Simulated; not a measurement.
A set of 12 reactions (hydrogenolysis), with CCSD(T)/CBS values in kJ/mol:

```json
{"reaction": "`O=C(S)[TeH]` + H₂ → `O=C[TeH]` + H₂S", "ΔE": "-25.9"}
{"reaction": "`CCC(=O)CC` + H₂ → `CCC=O` + `CC`", "ΔE": "-23.9"}
{"reaction": "`CCCCC(=O)O` + H₂ → `CCC(=O)O` + `CC`", "ΔE": "-57.3"}
{"reaction": "`N[Si@H](F)S[Si@@H](N)O` + H₂ → `N[SiH2]S[SiH](N)O` + H–F", "ΔE": "128.6"}
{"reaction": "`BC[SiH2]S[SiH3]` + H₂ → `BC[SiH3]` + `[SiH3]S`", "ΔE": "48.9"}
{"reaction": "`OB([SiH3])CI` + H₂ → `CI` + `OB[SiH3]`", "ΔE": "2.8"}
{"reaction": "`F/C(I)=C\\I` + H₂ → `C=C(F)I` + HI", "ΔE": "-65.9"}
{"reaction": "`CSB(O)Cl` + H₂ → `CSBCl` + H₂O", "ΔE": "97.5"}
{"reaction": "`BOC(=N)Cl` + H₂ → `BOC=N` + HCl", "ΔE": "-84.8"}
{"reaction": "`CCCCCC(C)C` + H₂ → `CCCC(C)C` + `CC`", "ΔE": "-57.1"}
{"reaction": "`CC(=N)CF` + H₂ → `N=CCF` + CH₄", "ΔE": "-41.7"}
{"reaction": "`C[N](C)[In]([SH])[Cl]` + H₂ → `C[N](C)[InH][SH]` + HCl", "ΔE": "100.1"}
```

Gas-phase electronic energies from the program, PBE0-D4/def2-TZVP geometries. CBS: MP2 limit from def2 TZ/QZ plus the TZ coupled-cluster correction, frozen cores. This one scheme is used for every species. DFT in def2-TZVPP. B3LYP here is the variant with VWN-RPA as its local correlation; programs differ in this. def2 core potentials past Kr. For I, In, Te outer-core shells are correlated without core-valence functions, which leaves a few kJ/mol of doubt a bond. One conformer a species, not always the lowest.

**Question.** Give the mean, mean absolute and largest difference (level minus CCSD(T)/CBS, kJ/mol) for: PBE-D4, B3LYP-D4, ωB97X-V, ωB97M-V, B2PLYP, r2SCAN, PBE0, B3LYP, HF/def2-TZVPP, MP2/def2-TZVPP, SCS-MP2/def2-QZVPP, HF/CBS(def2), MP2/CBS(def2), CCSD/CBS(def2). (Estimate.)

**Answer.** Computed: 
```tsv
level	mean	mean absolute	largest
PBE-D4	2.7	5.3	16.4
B3LYP-D4	-1.2	4.4	-6.5
ωB97X-V	-2.2	4.2	-8.5
ωB97M-V	-1.1	3.6	-8.0
B2PLYP	-6.2	7.3	-15.6
r2SCAN	1.6	4.8	11.4
PBE0	-7.3	7.7	-11.6
B3LYP	-12.5	12.8	-28.5
HF/def2-TZVPP	-23.9	24.2	-44.3
MP2/def2-TZVPP	4.9	4.9	8.0
SCS-MP2/def2-QZVPP	-0.1	2.5	-3.8
HF/CBS(def2)	-23.8	24.4	-44.8
MP2/CBS(def2)	7.5	7.5	13.1
CCSD/CBS(def2)	-5.5	5.5	-9.4
```

The largest T1 diagnostic in the set is 0.016, for `O=C[TeH]` (customary mark 0.02).

CCSD(T)/CBS is a level of theory with its own doubt, and the functionals carry their triple-zeta basis error, so these figures describe this set and don't rank the functionals.

Wall times of runs on species here (2 to 26 atoms): PBE-D4/def2-TZVPP single point (34 runs), 0.1 to 39 s each on 2 to 6 threads, plus one NVIDIA H100 GPU for 8 of the runs; B3LYP-D4/def2-TZVPP single point (34 runs), 0.1 to 57 s each on 2 to 6 threads, plus one NVIDIA H100 GPU for 8 of the runs; MP2/def2-QZVPP single point (25 runs), 3.9 to 52 s each on 2 to 6 threads, plus one NVIDIA H100 GPU for 9 of the runs; PBE0-D4/def2-TZVP vibrational analysis (24 runs), 0.15 s to 4.4 min each on 2 to 4 threads, plus one NVIDIA H100 GPU for one of the runs. They ran on various AMD EPYC and Arm Neoverse processors (where recorded). Some hosts and some GPUs were shared, so the times are rough. The program was a development build.
